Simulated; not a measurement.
A crystal relaxed with r2SCAN+rVV10 in a plane-wave code has space group R3m:H (No. 160) and a = 3.227 Å, c = 18.030 Å.

```csv
atom,site,x,y,z
Si,3a,0.0000,0.0000,0.0000
Xx,3a,0.3333,0.6667,0.2530
Xx,3a,0.6667,0.3333,0.0803
```

r2SCAN gives an indirect gap of 0.35 eV, from T to k = (0.203, 0.203, -0.312); the least direct gap is 1.34 eV at k = (0.200, 0.200, -0.300). With HSE06 the valence top lies at T and the conduction bottom at k = (0.203, 0.203, -0.312), 0.77 eV higher; the smallest vertical gap, at k = (1/6, 1/6, -1/3), is 1.85 eV. Meshes: r2SCAN 10×10×10, HSE06 6×6×6.

Task: Which element is Xx?
A. O
B. S
C. Te
D. Se

Result: B. Xx is S: SiS2 built on the 3R-MoS2 prototype. Around Si lie 6 S at 2.36 Å; around S lie 3 Si at 2.36 Å.

No spin polarisation and no zero-point or thermal motion; the cell was built from a prototype and may be hypothetical.

Where an edge lies off the special points, it is a point of the mesh or the k point where a search put PBE's edge or least direct gap, reused for the other functionals, whose own edges may lie a little apart.

Coordinates of k points refer to the reciprocal vectors of the primitive cell of the runs.

Run times: 7 timed runs behind this (inputs of 3 atoms) needed 12 s to 10 min of wall time each (median 2.1 min), on 2 threads (processor not recorded). For example: PBE band structure, 15 s; r2SCAN single point, 35 s; r2SCAN+rVV10 relaxation, 4 min; HSE06 single point, 10 min. The times give a sense of scale, and aren't a controlled comparison. The program was a development build.
